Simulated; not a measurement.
# LaIr2 (Fd-3m): the equilibrium volume, part 2 of 2

At what volume is LaIr2 (Fd-3m) free of pressure? This structure was made by substitution into a known type, so it needn't be the compound's stable form.

DFT PBE, scalar-relativistic, plane waves, PAW. Earlier steps stand in the parts before.

### 3 Relaxing cell and atoms

input.yaml

```yaml
crystal:
  lattice:
    - [0.0, 3.8859256458, 3.8859256458]
    - [3.8859256458, 0.0, 3.8859256458]
    - [3.8859256458, 3.8859256458, 0.0]
  atoms:
    - { symbol: La, position: [0.75, 0.75, 0.75] }
    - { symbol: La, position: [0.5, 0.5, 0.5] }
    - { symbol: Ir, position: [0.125, 0.125, 0.125] }
    - { symbol: Ir, position: [0.625, 0.125, 0.125] }
    - { symbol: Ir, position: [0.125, 0.625, 0.125] }
    - { symbol: Ir, position: [0.125, 0.125, 0.625] }
basis:
  ecutwfc: 420
kpoints:
  mp_grid: { grid: [8, 8, 8] }
hamiltonian:
  xc: pbe
scf:
  occupations: { method: gaussian, width: 0.05 }
output:
  forces: true
  stress: true
  eigenvalues: true
relax:
  adjacent_minimum: "off"
  f_tol: 0.01
  max_steps: 50
  cell: { stress_tol: 0.1 }
```

The run is started by

```sh
> dft run input.yaml --threads 8 --pin off --max-ram 14336MiB --backend cpu --events-out ev --progress --plain --runs-dir out
```

Output:

```text
Warning: RAYON_NUM_THREADS=8 ignored (pool sized by the plan → 8); use --threads N
Engine: dft, aarch64-unknown-linux-gnu
Pseudopotentials: kind: paw
Pseudopotential: La, paw, valence charge 11, recommended cutoff 420 eV (normal), La.paw
Pseudopotential: Ir, paw, valence charge 17, recommended cutoff 420 eV (normal), Ir.paw
Functional definition: PBE
  parameter kappa = 0.804
  parameter beta = 0.06672455060314922
  exchange = pbe_x(kappa = kappa, mu = beta*pi^2/3)
  correlation = pbe_c(beta = beta)
Crystal: 6 atoms, lattice volume = 117.358 Å³
Basis set: ecut = 420 eV, 2277 PW (Γ), exchange–correlation on 80×80×80 points (8 copies of the dense FFT grid, shifted against one another)
Bands: 54, of which v1, the nominal top of the filled ones, is band 45 counted from 1 (44 counted from 0)
Symmetry: 48 space group operations
Space group: Fd-3m (ITA 227), of the structure as read, at distance tolerance 4.9e-5 Å
k-points: 29 of 512
Non-local potential: La, projectors of the file, l = 0: 3, l = 1: 2, l = 2: 2, l = 3: 3
Non-local potential: Ir, projectors of the file, l = 0: 3, l = 1: 2, l = 2: 2, l = 3: 1
PAW form: soft (Blöchl's): semilocal exchange-correlation on the pseudo side does not see the compensation charge
PAW one-centre angular grid: La, 590 points (default); XC on 64 Gauss nodes
PAW one-centre angular grid: Ir, 590 points (default); XC on 64 Gauss nodes
Initial density: superposition of atomic densities (neutral atoms: chi_scale 0, normalization atom), corrected by the library's trained network
Initial wavefunctions: pseudopotential atomic-orbital guess
Functional: x = pbe(κ = 0.804, μ = 0.2195149727645171), c = pbe(β = 0.06672455060314922)
SCF iter   1: F=—  HF=-60245.654903 eV  |F-HF|=—  |Δ(HF+E_count)|=         —  Δρ=4.48e-3  dr2=2.78e-2  ethr=1.77e-3  ⟨swp⟩=7.1  Hψ=6482  notcnv=0  defer=6
preconditioner: auto → Resta (q_TF=auto, 2.610 Å⁻¹)  ε∞=12.4  [insulator: Δε(μ)=0.054 eV  Ē_g=7.450 eV  σ=0.050 eV  W_gap=0.53  n_scr=26 (ndim 8)  ℏωp=25.2 eV  f_vac=0.000  D(μ)=0.98/eV (n_scr^D=0)  ε∞_Penn≈12.4]
SCF iter   2: F=—  HF=-60245.653848 eV  |F-HF|=—  |Δ(HF+E_count)|=   1.06e-3  Δρ=1.79e-3  dr2=2.37e-3  ethr=3.09e-5  ⟨swp⟩=2.5  Hψ=3300  notcnv=0  defer=95
SCF iter   3: F=—  HF=-60245.653922 eV  |F-HF|=—  |Δ(HF+E_count)|=   7.39e-5  Δρ=6.49e-4  dr2=3.99e-4  ethr=2.63e-6  ⟨swp⟩=2.3  Hψ=2348  notcnv=0  defer=95
SCF iter   4: F=—  HF=-60245.653930 eV  |F-HF|=—  |Δ(HF+E_count)|=   8.40e-6  Δρ=8.57e-5  dr2=5.85e-6  ethr=4.43e-7  ⟨swp⟩=2.0  Hψ=2269  notcnv=0  defer=95
SCF iter   5: F=—  HF=-60245.653915 eV  |F-HF|=—  |Δ(HF+E_count)|=   1.50e-5  Δρ=1.66e-5  dr2=2.25e-7  ethr=6.50e-9  ⟨swp⟩=2.0  Hψ=2718  notcnv=0  defer=95
SCF iter   6: F=-60245.653915 eV  HF=-60245.653915 eV  |F-HF|=8.29e-10  |Δ(HF+E_count)|=   7.53e-8  Δρ=2.54e-6  dr2=6.28e-9  ethr=1.11e-10  ⟨swp⟩=13.2  Hψ=7714  notcnv=0
SCF 1 converged in 6 iterations: F = -60245.653915 eV  dr2 = 6.28e-9
relax step   1: F+E_penalty+E_count = -60245.65391510 eV  Δ(F+E_penalty+E_count) = +0.000e0 eV  max|allowed force component| = 3.084e-18 eV/Å  Δτ_max = 0.0000 Å  P = -2.179 GPa  Ω = 117.358 Å³  (6 SCF iters, dr2 threshold 1.00e-7 eV, accepted)
Crystal: 6 atoms, lattice volume = 112.813 Å³
Basis set: ecut = 420 eV, 2229 PW (Γ), exchange–correlation on 80×80×80 points (8 copies of the dense FFT grid, shifted against one another)
Initial density: handed on by an earlier stage of this run
Initial wavefunctions: those handed on with the density
iter 1 solved again at ethr=1.26e-4 eV; its pass at ethr=3.10e-3 eV (dr2=1.14e-1 eV) is discarded
SCF iter   1: F=—  HF=-60245.637367 eV  |F-HF|=—  |Δ(HF+E_count)|=         —  Δρ=6.18e-3  dr2=1.16e-1  ethr=1.26e-4  ⟨swp⟩=2.1  Hψ=8714  notcnv=0
preconditioner: auto → Kerker (q_TF=auto, 2.627 Å⁻¹)  [metal: Δε(μ)=0.035 eV  Ē_g=7.553 eV  σ=0.050 eV  W_gap=0.38  n_scr=26 (ndim 8)  ℏωp=25.7 eV  f_vac=0.000  D(μ)=2.05/eV (n_scr^D=14)]
SCF iter   2: F=—  HF=-60245.623001 eV  |F-HF|=—  |Δ(HF+E_count)|=   1.44e-2  Δρ=2.36e-3  dr2=1.91e-2  ethr=1.26e-4  ⟨swp⟩=3.2  Hψ=1986  notcnv=0
SCF iter   3: F=—  HF=-60245.620405 eV  |F-HF|=—  |Δ(HF+E_count)|=   2.60e-3  Δρ=6.59e-4  dr2=7.59e-4  ethr=2.13e-5  ⟨swp⟩=2.0  Hψ=2412  notcnv=0
SCF iter   4: F=—  HF=-60245.620158 eV  |F-HF|=—  |Δ(HF+E_count)|=   2.47e-4  Δρ=1.60e-4  dr2=7.35e-5  ethr=8.44e-7  ⟨swp⟩=2.2  Hψ=2730  notcnv=0
SCF iter   5: F=—  HF=-60245.620133 eV  |F-HF|=—  |Δ(HF+E_count)|=   2.54e-5  Δρ=3.80e-5  dr2=1.43e-6  ethr=8.17e-8  ⟨swp⟩=2.0  Hψ=2362  notcnv=0
SCF iter   6: F=-60245.620133 eV  HF=-60245.620133 eV  |F-HF|=5.86e-8  |Δ(HF+E_count)|=   8.53e-9  Δρ=9.31e-6  dr2=1.24e-7  ethr=6.67e-10  ⟨swp⟩=9.6  Hψ=7701  notcnv=0
SCF 2 converged in 6 iterations: F = -60245.620133 eV  dr2 = 1.24e-7
relax step   2: F+E_penalty+E_count = -60245.62013252 eV  Δ(F+E_penalty+E_count) = +3.378e-2 eV  max|allowed force component| = 3.855e-18 eV/Å  Δτ_max = 0.0000 Å  P = +4.902 GPa  Ω = 112.813 Å³  energy of the carried Pulay correction = +1.138e-3 eV  (6 SCF iters, dr2 threshold 6.00e-7 eV, rejected (line search))
Crystal: 6 atoms, lattice volume = 115.921 Å³
iter 1 solved again at ethr=5.56e-5 eV; its pass at ethr=3.10e-3 eV (dr2=5.00e-2 eV) is discarded
SCF iter   1: F=—  HF=-60245.672996 eV  |F-HF|=—  |Δ(HF+E_count)|=         —  Δρ=4.15e-3  dr2=5.40e-2  ethr=5.56e-5  ⟨swp⟩=2.1  Hψ=8332  notcnv=0
preconditioner: auto → Resta (q_TF=auto, 2.616 Å⁻¹)  ε∞=12.4  [insulator: Δε(μ)=0.055 eV  Ē_g=7.508 eV  σ=0.050 eV  W_gap=0.54  n_scr=26 (ndim 8)  ℏωp=25.3 eV  f_vac=0.000  D(μ)=0.93/eV (n_scr^D=0)  ε∞_Penn≈12.4]
SCF iter   2: F=—  HF=-60245.665540 eV  |F-HF|=—  |Δ(HF+E_count)|=   7.46e-3  Δρ=1.34e-3  dr2=5.98e-3  ethr=5.56e-5  ⟨swp⟩=3.1  Hψ=2146  notcnv=0
SCF iter   3: F=—  HF=-60245.664732 eV  |F-HF|=—  |Δ(HF+E_count)|=   8.08e-4  Δρ=4.37e-4  dr2=2.27e-4  ethr=6.64e-6  ⟨swp⟩=2.0  Hψ=2121  notcnv=0
SCF iter   4: F=—  HF=-60245.664653 eV  |F-HF|=—  |Δ(HF+E_count)|=   7.96e-5  Δρ=1.08e-4  dr2=3.42e-5  ethr=2.52e-7  ⟨swp⟩=2.1  Hψ=2833  notcnv=0
SCF iter   5: F=—  HF=-60245.664635 eV  |F-HF|=—  |Δ(HF+E_count)|=   1.73e-5  Δρ=2.32e-5  dr2=6.90e-7  ethr=3.80e-8  ⟨swp⟩=2.0  Hψ=2223  notcnv=0
SCF iter   6: F=—  HF=-60245.664635 eV  |F-HF|=—  |Δ(HF+E_count)|=   6.00e-7  Δρ=3.83e-6  dr2=1.69e-8  ethr=7.67e-10  ⟨swp⟩=2.0  Hψ=2783  notcnv=0
SCF iter   7: F=—  HF=-60245.664635 eV  |F-HF|=—  |Δ(HF+E_count)|=   3.88e-9  Δρ=5.13e-7  dr2=2.46e-10  ethr=1.88e-11  ⟨swp⟩=2.0  Hψ=2790  notcnv=0
SCF iter   8: F=-60245.664635 eV  HF=-60245.664635 eV  |F-HF|=5.09e-11  |Δ(HF+E_count)|=  1.02e-10  Δρ=1.29e-7  dr2=2.29e-11  ethr=1.00e-12  ⟨swp⟩=7.2  Hψ=6819  notcnv=0
SCF 3 converged in 8 iterations: F = -60245.664635 eV  dr2 = 2.29e-11
relax step   3: F+E_penalty+E_count = -60245.66463476 eV  Δ(F+E_penalty+E_count) = -1.072e-2 eV  max|allowed force component| = 6.361e-18 eV/Å  Δτ_max = 0.0000 Å  P = -0.107 GPa  Ω = 115.921 Å³  energy of the carried Pulay correction = +3.549e-4 eV  (8 SCF iters, accepted)
Crystal: 6 atoms, lattice volume = 115.850 Å³
iter 1 solved again at ethr=2.95e-8 eV; its pass at ethr=3.10e-3 eV (dr2=2.65e-5 eV) is discarded
SCF iter   1: F=—  HF=-60245.664690 eV  |F-HF|=—  |Δ(HF+E_count)|=         —  Δρ=9.52e-5  dr2=2.85e-5  ethr=2.95e-8  ⟨swp⟩=2.5  Hψ=7781  notcnv=0
preconditioner: auto → Resta (q_TF=auto, 2.616 Å⁻¹)  ε∞=12.5  [insulator: Δε(μ)=0.056 eV  Ē_g=7.481 eV  σ=0.050 eV  W_gap=0.55  n_scr=26 (ndim 8)  ℏωp=25.4 eV  f_vac=0.000  D(μ)=1.09/eV (n_scr^D=0)  ε∞_Penn≈12.5]
SCF iter   2: F=—  HF=-60245.664677 eV  |F-HF|=—  |Δ(HF+E_count)|=   1.30e-5  Δρ=3.03e-5  dr2=3.02e-6  ethr=2.95e-8  ⟨swp⟩=2.0  Hψ=1753  notcnv=0
SCF iter   3: F=—  HF=-60245.664677 eV  |F-HF|=—  |Δ(HF+E_count)|=   4.08e-7  Δρ=9.60e-6  dr2=1.17e-7  ethr=3.36e-9  ⟨swp⟩=2.0  Hψ=2039  notcnv=0
iter 4 did not close the SCF: its close was put off for the readings that it lacked (scf_convergence_deferred on its scf_iter line)
SCF iter   4: F=-60245.664677 eV  HF=-60245.664677 eV  |F-HF|=9.40e-9  |Δ(HF+E_count)|=   4.03e-8  Δρ=2.05e-6  dr2=1.14e-8  ethr=1.30e-10  ⟨swp⟩=2.0  Hψ=2849  notcnv=0
iter 5 did not close the SCF: its close was put off for the readings that it lacked (scf_convergence_deferred on its scf_iter line)
SCF iter   5: F=-60245.664677 eV  HF=-60245.664677 eV  |F-HF|=2.62e-10  |Δ(HF+E_count)|=   1.24e-9  Δρ=5.55e-7  dr2=4.23e-10  ethr=1.27e-11  ⟨swp⟩=2.0  Hψ=2256  notcnv=0
SCF iter   6: F=-60245.664677 eV  HF=-60245.664677 eV  |F-HF|=7.28e-12  |Δ(HF+E_count)|=  5.09e-11  Δρ=1.24e-7  dr2=2.49e-11  ethr=1.00e-12  ⟨swp⟩=2.2  Hψ=4597  notcnv=0
SCF 4 converged in 6 iterations: F = -60245.664677 eV  dr2 = 2.49e-11
relax step   4: F+E_penalty+E_count = -60245.66467659 eV  Δ(F+E_penalty+E_count) = -4.183e-5 eV  max|allowed force component| = 4.240e-18 eV/Å  Δτ_max = 0.0000 Å  P = -0.001 GPa  Ω = 115.850 Å³  energy of the carried Pulay correction = +3.726e-4 eV  (6 SCF iters, dr2 threshold 2.89e-8 eV, accepted)
Initial wavefunctions: pseudopotential atomic-orbital guess (no wavefunctions were taken with the density)
iter 1 solved again at ethr=1.17e-6 eV; its pass at ethr=3.10e-3 eV (dr2=1.05e-3 eV) is discarded
SCF iter   1: F=—  HF=-60245.664308 eV  |F-HF|=—  |Δ(HF+E_count)|=         —  Δρ=2.86e-5  dr2=1.56e-7  ethr=1.17e-6  ⟨swp⟩=3.8  Hψ=10924  notcnv=0
eigensolver tolerance schedule: the retry pair's looser diagonalisation over-reported the residual by 6757.33 of it (diagonalisation noise at an unbounded share of the residual, at the tolerance the schedule requests for it); recorded, not acted on — ethr = c·dr2/N_el stays at c = 1.0e-1
preconditioner: auto → Resta (q_TF=auto, 2.616 Å⁻¹)  ε∞=12.5  [insulator: Δε(μ)=0.057 eV  Ē_g=7.482 eV  σ=0.050 eV  W_gap=0.55  n_scr=26 (ndim 8)  ℏωp=25.4 eV  f_vac=0.000  D(μ)=1.08/eV (n_scr^D=0)  ε∞_Penn≈12.5]
SCF iter   2: F=—  HF=-60245.664291 eV  |F-HF|=—  |Δ(HF+E_count)|=   1.68e-5  Δρ=1.49e-5  dr2=4.05e-8  ethr=1.73e-10  ⟨swp⟩=3.5  Hψ=3586  notcnv=0
SCF iter   3: F=—  HF=-60245.664291 eV  |F-HF|=—  |Δ(HF+E_count)|=   3.87e-9  Δρ=7.70e-7  dr2=5.86e-10  ethr=4.50e-11  ⟨swp⟩=2.3  Hψ=2920  notcnv=0
iter 4 did not close the SCF: its close was put off for the readings that it lacked (scf_convergence_deferred on its scf_iter line)
SCF iter   4: F=-60245.664291 eV  HF=-60245.664291 eV  |F-HF|=0.00e0  |Δ(HF+E_count)|=  2.18e-11  Δρ=2.86e-7  dr2=6.21e-11  ethr=1.00e-12  ⟨swp⟩=2.0  Hψ=2236  notcnv=0
iter 5 did not close the SCF: its close was put off for the readings that it lacked (scf_convergence_deferred on its scf_iter line)
SCF iter   5: F=-60245.664291 eV  HF=-60245.664291 eV  |F-HF|=7.28e-12  |Δ(HF+E_count)|=  1.46e-11  Δρ=2.44e-8  dr2=9.70e-13  ethr=1.00e-12  ⟨swp⟩=1.0  Hψ=1566  notcnv=0
iter 6 did not close the SCF: its close was put off for the readings that it lacked (scf_convergence_deferred on its scf_iter line)
SCF iter   6: F=-60245.664291 eV  HF=-60245.664291 eV  |F-HF|=3.64e-11  |Δ(HF+E_count)|=  2.18e-11  Δρ=5.36e-9  dr2=1.65e-14  ethr=1.00e-12  ⟨swp⟩=1.0  Hψ=1566  notcnv=0
iter 7 did not close the SCF: its close was put off for the readings that it lacked (scf_convergence_deferred on its scf_iter line)
SCF iter   7: F=-60245.664291 eV  HF=-60245.664291 eV  |F-HF|=2.18e-11  |Δ(HF+E_count)|=  1.46e-11  Δρ=1.46e-9  dr2=4.86e-15  ethr=1.00e-12  ⟨swp⟩=1.0  Hψ=1566  notcnv=0
SCF iter   8: F=-60245.664291 eV  HF=-60245.664291 eV  |F-HF|=0.00e0  |Δ(HF+E_count)|=  7.28e-12  Δρ=5.47e-10  dr2=3.55e-16  ethr=1.00e-12  ⟨swp⟩=5.3  Hψ=4232  notcnv=0
SCF 5 converged in 8 iterations: F = -60245.664291 eV  dr2 = 3.55e-16
relax step   5: F+E_penalty+E_count = -60245.66429101 eV  Δ(F+E_penalty+E_count) = +3.856e-4 eV  max|allowed force component| = 5.662e-18 eV/Å  Δτ_max = 0.0000 Å  P = +0.004 GPa  Ω = 115.850 Å³  stress off target by 4.08e-3 GPa  SCF on the basis re-selected at this cell (its energy is not comparable with the rows above)  (8 SCF iters)
basis re-selected at this cell: Δ(F+E_penalty+E_count) = +3.856e-4 eV, ΔP = +0.005 GPa vs the last step (what re-selecting the basis moved, of the pressure what is left beyond the Pulay correction that the steps carried, after the strain that the cell walked since its last selection, with what the two solves' SCF thresholds leave and, on support functions, any second-order correction that the steps lacked; it is no measure of the basis error at this ecutwfc). This SCF's stress stands 4.08e-3 GPa from its target on what of the cell is left free (relax.cell.stress_tol is 1.00e-1 GPa) and its largest allowed force component is 5.66e-18 eV/Å (relax.f_tol is 1.00e-2 eV/Å): within both
SCF converged after 8 iterations
Free energy (F): -60245.664291 eV
Harris-Foulkes:  -60245.664291 eV  (|F-HF|=0.00e0)
Internal energy: -60245.662938 eV  (E = F + TS)
E sigma→0 (E₀):  -60245.663615 eV
Entropy (-TS):   -0.001353 eV (-0.225 meV/atom)
Fermi energy:    19.256796 eV
--- Per-component energies (eV) ---
  E_band       = -601.320623
  E_kinetic    = 2880.449441
  E_local      = -6961.337234  (includes V_loc(G=0)·N_el)
  E_nonlocal   = 487.569797
  E_hartree    = 2773.892083
  E_xc         = -1352.338031
  E_vxc        = -1497.843907  (∫ρ·V_xc dr)
  E_paw        = -47728.917053  (= ΣΔE_a)
  E_vpaw       = -1057.943111  (= ΣTr[D̂ρ^β])
  E_aug_tail   = 0.000224  (compensation charges beyond the density's cutoff)
  E_ewald      = -10344.982166
  E_smearing   = -0.001353  (= −TS)
  E_closure    = 0.000000  (closes the sum)
  Σ components = -60245.664291   (vs F -60245.664291, Δ=0.00e0)
--- Forces (eV/Å), atoms counted from 1 ---
  atom   1  La     0.00000000     0.00000000     0.00000000
  atom   2  La    -0.00000000    -0.00000000    -0.00000000
  atom   3  Ir     0.00000000     0.00000000    -0.00000000
  atom   4  Ir     0.00000000    -0.00000000     0.00000000
  atom   5  Ir     0.00000000    -0.00000000    -0.00000000
  atom   6  Ir     0.00000000     0.00000000     0.00000000
  max |Σ_I F_I| component: 4.48e-18 eV/Å
--- Stress (GPa, compression-positive) ---
        0.004079       0.000000       0.000000
        0.000000       0.004079       0.000000
        0.000000       0.000000       0.004079
  P = ⅓ Tr σ = 0.0041 GPa (0.041 kbar)
--- Band table (eV; the first three rows and the last of 29) ---
  k-point 0: bands = ["-72.4225", "-72.3826", "-72.3826", "-72.3826", "-29.8503", "-29.4545", "-29.4545", "-29.4545", "-29.2830", "-29.2830", "-29.1235", "-29.1235", "-29.1235", "-29.0717", "-29.0717", "-29.0717", "-12.9446", "-12.4854", "2.8373", "2.8373", "2.8373", "3.7849", "3.7849", "3.7849", "11.1511", "13.8550", "13.8550", "13.8550", "14.0458", "15.3007", "15.3007", "16.2597", "16.2597", "16.2597", "18.2681", "18.2681", "18.2681", "18.2754", "18.2754", "18.5980", "18.5980", "18.5980", "18.6653", "18.6653", "19.9596", "19.9596", "19.9596", "20.1310", "21.2971", "21.2971", "21.2971", "21.6518", "21.6518", "21.6518"]
  k-point 1: bands = ["-72.4213", "-72.3837", "-72.3826", "-72.3826", "-29.8357", "-29.4544", "-29.4486", "-29.4486", "-29.2796", "-29.2796", "-29.1395", "-29.1264", "-29.1264", "-29.0785", "-29.0785", "-29.0717", "-12.9310", "-12.4991", "2.8271", "2.8271", "2.8478", "3.7575", "3.8007", "3.8007", "11.3251", "13.9341", "13.9375", "13.9375", "14.2074", "15.3534", "15.3534", "16.1094", "16.1703", "16.1703", "17.9360", "17.9360", "18.0949", "18.3653", "18.3653", "18.5623", "18.6006", "18.6006", "18.9076", "18.9076", "19.4314", "19.7747", "19.7747", "19.7913", "21.2967", "21.3518", "21.3518", "21.5832", "21.5832", "21.6815"]
  k-point 2: bands = ["-72.4183", "-72.3868", "-72.3826", "-72.3826", "-29.7976", "-29.4541", "-29.4341", "-29.4341", "-29.2682", "-29.2682", "-29.1811", "-29.1394", "-29.1394", "-29.0924", "-29.0924", "-29.0717", "-12.8945", "-12.5358", "2.8041", "2.8041", "2.8364", "3.7417", "3.8369", "3.8369", "11.7784", "14.1104", "14.1475", "14.1475", "14.6695", "15.5181", "15.5181", "15.7443", "16.0331", "16.0331", "17.5785", "17.7006", "17.7006", "17.9321", "17.9321", "18.1225", "18.4803", "18.5611", "18.5611", "19.0043", "19.0043", "19.6914", "19.9529", "19.9529", "21.1737", "21.1737", "21.2960", "21.6784", "21.7641", "21.7641"]
  k-point 28: bands = ["-72.4026", "-72.4026", "-72.3826", "-72.3826", "-29.6031", "-29.6031", "-29.3624", "-29.3624", "-29.2561", "-29.2561", "-29.2121", "-29.2121", "-29.1405", "-29.1405", "-29.1179", "-29.1179", "-12.7152", "-12.7152", "2.6046", "2.6046", "3.3165", "3.3165", "4.0357", "4.0357", "13.6453", "13.6453", "15.1524", "15.1524", "15.4673", "15.4673", "15.5521", "15.5521", "16.3489", "16.3489", "16.3732", "16.3732", "16.8769", "16.8769", "16.9891", "16.9891", "18.0793", "18.0793", "18.2105", "18.2105", "19.2163", "19.2163", "20.4844", "20.4844", "21.4236", "21.4236", "21.4535", "21.4535", "21.9057", "21.9057"]
--- Relaxed structure (4 steps of the walk, 3 accepted, 1 SCFs on fresh bases) ---
  F+E_penalty+E_count = -60245.66429101 eV   max|allowed force component| = 5.662e-18 eV/Å   (the final SCF, on the basis selected at the relaxed cell)
  cell:  # Å, volume = 115.8496 Å³
    - [3.8215290260335857e-35, 3.869203033064138, 3.869203033064138]
    - [3.869203033064138, 1.7833802113772672e-34, 3.869203033064138]
    - [3.869203033064138, 3.869203033064138, 6.369215041119487e-35]
  atoms:
    - { symbol: La, position: [0.7499999999999999, 0.7499999999999999, 0.7499999999999999] }
    - { symbol: La, position: [0.49999999999999994, 0.49999999999999994, 0.49999999999999994] }
    - { symbol: Ir, position: [0.12499999999999999, 0.12499999999999999, 0.12499999999999999] }
    - { symbol: Ir, position: [0.6249999999999999, 0.125, 0.125] }
    - { symbol: Ir, position: [0.125, 0.6249999999999999, 0.125] }
    - { symbol: Ir, position: [0.12499999999999999, 0.12499999999999999, 0.6249999999999999] }
```

Run time: 10 s. Hardware: 8 threads of Arm Neoverse V1, shared host; peak memory 0.71 GiB.

The steps of the relaxation:

```
step  energy from step 1 (meV/atom)  largest force component (eV/Å)  pressure (GPa)  volume (Å³/atom)
   1                            0.0                           0.000           -2.18            19.560
   2                            5.6                           0.000            4.90            18.802
   3                           -1.8                           0.000           -0.11            19.320
   4                           -1.8                           0.000            0.00            19.308
   5                           -1.7                           0.000            0.00            19.308
```

Step 1 is the start. Step 2 was tried and not accepted. Step 5 repeats the geometry before it on a plane-wave basis chosen anew for the final cell, which shifts the energy by +0.1 meV/atom.

In short: volume 19.308 Å³/atom, pressure 0.00 GPa, metallic.

### 4 The cell, before and after

The cell before and after:

| cell as typed | before | after | change |
| --- | --- | --- | --- |
| a (Å) | 5.496 | 5.472 | -0.4 % |
| b (Å) | 5.496 | 5.472 | -0.4 % |
| c (Å) | 5.496 | 5.472 | -0.4 % |
| volume (Å³/atom) | 19.560 | 19.308 | -1.3 % |
| shortest distance (Å) | 2.748 | 2.736 | -0.4 % |
| space group | Fd-3m | Fd-3m | same |

### 5 Results

What follows sums up all 2 parts. Changes of volume or cell count from the first structure of part 1.

```
         quantity                                                                      value
           volume                                                             19.308 Å³/atom
         pressure                                                                   0.00 GPa
conventional cell  a = 7.738 Å, b = 7.738 Å, c = 7.738 Å, α = 90.00°, β = 90.00°, γ = 90.00°
  gap on the mesh                                                               none (metal)
```

What this shows: From the first run shown, the volume went from 19.56 to 19.31 Å³/atom (-1.3 %) in 2 runs, where the pressure is zero within 0.01 GPa. Spin–orbit coupling is left out, though the cell holds Ir; in elements this heavy it can shift levels and gaps by tenths of an eV.
